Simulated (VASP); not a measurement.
Runs of VASP 6.6.1 on GaF. All rows change the cell; the cell of one of them follows. Symmetry: F-43m, No. 216, cubic system. Conventional cell: a = 5.707 Å, b = 5.707 Å, c = 5.707 Å, α = 90.00°, β = 90.00°, γ = 90.00°. Ga (site symmetry -43m) is surrounded by 4 F at 2.47 Å. F (site symmetry -43m) is surrounded by 4 Ga at 2.47 Å. The cell was built by a generator and needn't be a form met in nature.

| task | cell | k mesh | cutoff (eV) | smearing | gap on the mesh (eV) | pressure (GPa) | relaxed volume (Å³/atom) |
| --- | --- | --- | --- | --- | --- | --- | --- |
| single point | species swapped into the ZnTe type (F-43m, No. 216) | 6 × 6 × 6 | 520 | gaussian 0.1 eV | 2.30 | (a) | - |
| single point | species swapped into the ZnTe type (F-43m, No. 216) | 8 × 8 × 8 | 520 | gaussian 0.02 eV | 2.27 | -0.1 | - |
| relaxation of cell and atoms | relaxed from: species swapped into the ZnTe type (F-43m, No. 216) | 8 × 8 × 8 | 600 | gaussian 0.02 eV | 2.24 | 0.0 | 22.91 |
| relaxation of cell and atoms | relaxed from: species swapped into the ZnTe type (F-43m, No. 216) | 6 × 6 × 6 | 600 | gaussian 0.1 eV | 2.24 | -0.1 | (b) |

Alike in all rows: level PBE; potentials or basis VASP PAW PBE potentials, release 64 (Ga_d, F); no spin polarisation.

Task: Estimate the missing entries.

Result: (a) -0.2; (b) 22.89.

Caveats: the volume moved by over 15 % at a fixed basis, so the end points are rough (some runs).

A k mesh can miss the band edges, and the runs leave out spin-orbit coupling on Ga.

Wall times with 2 atoms in the input: PBE single point (2 runs), 9.6 to 11 s each; PBE cell relaxation (2 runs), 27 to 30 s each. They ran on one MPI rank of Intel Xeon 6975P-C (Granite Rapids). Launch command: `mpirun -np 1 vasp_std > vasp.out`. Each time covers all that its run computed. The hosts were shared with other jobs.
